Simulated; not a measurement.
## MgSe: relaxation of cell and atoms

These are results of DFT, PBE, PAW with the program's default frozen-core files, scalar-relativistic, not measurements.

Command: `dft run input.yaml --threads 1 --pin off --max-ram 2048MiB --backend cpu --events-out ev --progress --plain --runs-dir out` The run took 8 s on 1 thread of Arm Neoverse V2, on a shared host, peak memory 0.35 GiB.

```yaml
crystal:
  lattice:
    - [0.0, 3.0258491742, 3.0258491742]
    - [3.0258491742, 0.0, 3.0258491742]
    - [3.0258491742, 3.0258491742, 0.0]
  atoms:
    - { symbol: Mg, position: [0.0, 0.0, 0.0] }
    - { symbol: Se, position: [0.25, 0.25, 0.25] }
kpoints:
  mp_grid: { grid: [10, 10, 10] }
scf:
  occupations: { method: fermi_dirac, width: 0.03 }
hamiltonian:
  xc: pbe
  pseudopotentials: { kind: paw }
output:
  forces: true
  stress: true
relax:
  f_tol: 0.005
  max_steps: 80
  cell: {}
```

The cell is built from the zincblende type as a first guess.

The cutoff is 420 eV; energies and pressures of the walk include the program's estimate of the Pulay term.

Each frame lists the cell vectors (Å), then Cartesian positions (Å); symmetry keeps all forces zero. Free energies count from the first step, -7395.3866 eV.

The walk took 3 evaluations in all; steps that aren't listed are left out.

Step 1: E = 0.0 meV, P = -1.19 GPa

```
cell 0.0000 3.0258 3.0258 3.0258 0.0000 3.0258 3.0258 3.0258 0.0000
Mg    0.0000    0.0000    0.0000
Se    1.5129    1.5129    1.5129
```

Q: How does the relaxation end?

A: It converges, with a = 5.996 Å, b = 5.996 Å, c = 5.996 Å, α = 90.00°, β = 90.00°, γ = 90.00° (conventional cell, space group F-43m). The last solve (on a basis chosen afresh for the final cell, so its energy is not quite comparable) gives E = -5.9 meV, P = -0.02 GPa:
```
cell 0.0000 2.9979 2.9979 2.9979 0.0000 2.9979 2.9979 2.9979 0.0000
Mg    0.0000    0.0000    0.0000
Se    1.4990    1.4990    1.4990
```
